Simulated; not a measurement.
## Is this BeH2 structure stable?

It was reached by relaxing an invented guess, and it needn't be the stable form of this composition.

Theory: DFT PBE, scalar-relativistic, plane waves, PAW. Plane waves to 420 eV, a 10×6×4 mesh through Γ for the 6-atom cell and 0.02 eV Gaussian smearing; no spin polarisation.

```cif
data_structure
_symmetry_space_group_name_H-M 'P1'
_symmetry_Int_Tables_number 1
_cell_length_a 2.4175
_cell_length_b 3.9214
_cell_length_c 6.0397
_cell_angle_alpha 92.335
_cell_angle_beta 99.916
_cell_angle_gamma 90.005
_cell_volume 56.35
loop_
_atom_site_label
_atom_site_type_symbol
_atom_site_symmetry_multiplicity
_atom_site_Wyckoff_symbol
_atom_site_fract_x
_atom_site_fract_y
_atom_site_fract_z
_atom_site_occupancy
Be1 Be 1 a 0.05342 0.82817 0.37360 1
Be2 Be 1 a 0.94667 0.31274 0.12643 1
H1 H 1 a 0.04246 0.19203 0.34901 1
H2 H 1 a 0.39036 0.22791 0.99560 1
H3 H 1 a 0.95740 0.67964 0.15101 1
H4 H 1 a 0.60969 0.75951 0.50435 1
```

Energies over the elements count from the elements' standard structures at the same level (H₂ as a molecule), with no fitted energy shifts.

Question: These tests were run: energy against the elements; phonons at Γ. What do they show?

Answer:

```
                       test                        result
energy against the elements                −0.020 eV/atom
               phonons at Γ  lowest optical mode 294 cm⁻¹
```

It fails none of these tests outright. Other phases of the system weren't compared here, so this isn't yet thermodynamic stability. Phonons away from Γ weren't computed. Undecided within the accuracy: energy against the elements.

Weakly bound directions are ill-defined at this level, which has no dispersion term. With hydrogen, zero-point motion can shift formation energies by some tens of meV/atom. The run for the phonons used a 12×6×4 k mesh.

Wall time of the runs, where recorded: PBE single point (6 atoms), 5.6 s; PBE cell relaxation (6 atoms), 1.7 min; PBE phonon run, 4.7 min. They ran on one thread of Intel Xeon at 2.5 GHz (Skylake/Cascade Lake). Launch command: `dft run input.yaml --threads 1 --pin off --max-ram 2560MiB --backend cpu --events-out ev --progress --plain --runs-dir out`. This isn't a like-for-like benchmark. The hosts were shared, so the times are rough. The program was a development build.
